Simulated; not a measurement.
**MgO + ZnS → MgS + ZnO**

MgS (Fm-3m), 4×4×4 mesh:

```
CELL_PARAMETERS angstrom
0.00000 2.60000 2.60000
2.60000 0.00000 2.60000
2.60000 2.60000 0.00000
ATOMIC_POSITIONS crystal
Mg 0.00000 0.00000 0.00000
S 0.50000 0.50000 0.50000
```

ZnO (F-43m), 4×4×4 mesh:

```
CELL_PARAMETERS angstrom
0.00000 2.29200 2.29200
2.29200 0.00000 2.29200
2.29200 2.29200 0.00000
ATOMIC_POSITIONS crystal
Zn 0.00000 0.00000 0.00000
O 0.25000 0.25000 0.25000
```

MgO (Fm-3m), 4×4×4 mesh:

```xyz
2
Lattice="0.0000 2.1055 2.1055 2.1055 0.0000 2.1055 2.1055 2.1055 0.0000" Properties=species:S:1:pos:R:3 pbc="T T T"
Mg    0.0000    0.0000    0.0000
O     2.1055    2.1055    2.1055
```

ZnS (F-43m), 4×4×4 mesh:

```
CELL_PARAMETERS angstrom
0.00000 2.70450 2.70450
2.70450 0.00000 2.70450
2.70450 2.70450 0.00000
ATOMIC_POSITIONS crystal
Zn 0.00000 0.00000 0.00000
S 0.25000 0.25000 0.25000
```

RPA total energy on PBE orbitals, hand-made PAW set; wave cutoff 620 eV, correlation extrapolated to infinite response cutoff from cutoffs up to 280 eV, long-wavelength term: neglected. Cutoffs are those of the first cell; each cell takes its datasets' own.

PBE gives +1.29 eV.

(1) What does RPA give, and how does it split?

Results:

(1) +1.22 eV: exact exchange +1.32 eV and correlation -0.10 eV. The meshes are coarse, which can move each part by tenths of an eV, so these aren't converged reaction energies.

This ran on a trial build of the method.
